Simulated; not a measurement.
The calculation used an electronic-structure code, DFT PBE, scalar-relativistic, plane waves, PAW. Cutoff 420 eV, Γ-centred meshes of about 0.25 Å⁻¹ or finer for metals and 0.3 Å⁻¹ for insulators (2π included), Gaussian smearing. No spin polarisation.

A search over trial structures of Ca3Yb gave this relaxed cell.

Space group P-6m2 (No. 187). a = 3.852 Å, b = 3.852 Å, c = 12.735 Å, α = 90.00°, β = 90.00°, γ = 120.00°
```json
{"atom": "Ca", "site": "1a", "symmetry": "-6m2", "x": "0.0000", "y": "0.0000", "z": "0.0000"}
{"atom": "Ca", "site": "2i", "symmetry": "3m.", "x": "0.6667", "y": "0.3333", "z": "0.7469"}
{"atom": "Yb", "site": "1b", "symmetry": "-6m2", "x": "0.0000", "y": "0.0000", "z": "0.5000"}
```

Problem. Is it a true minimum?

Solution. As far as tested, yes. The phonons on a 2×2×1 q mesh of the computed 4-atom cell show no imaginary mode. (Phonon run: 12×12×4 k mesh, Gaussian smearing of 0.10 eV.) After random moves of the atoms it relaxes back. The optical modes at Γ run from 38 to 142 cm⁻¹, and the highest mode on the mesh lies at 164 cm⁻¹. Ca on a site of symmetry -6m2 has 12 Ca at 3.85–3.92 Å; around Ca on a site of symmetry 3m lie 3 Yb at 3.85 Å and 9 Ca at 3.85–3.92 Å; around Yb lie 6 Ca at 3.85 Å and 6 Yb at 3.85 Å.

The 4f shell of Yb is treated without a Hubbard U. Phonons of metals hang on the k mesh and the smearing.

Wall time of the runs, where recorded: PBE cell relaxation (4 atoms), 1.8 min on one thread; PBE phonon run, 5.8 min on 3 threads. They ran on Arm Neoverse V2. Launch command of the longer: `dft run input.yaml --threads 3 --pin off --max-ram 7680MiB --backend cpu --events-out ev --progress --plain --runs-dir out`. This isn't a like-for-like benchmark. The hosts were shared, and the program was a development build.
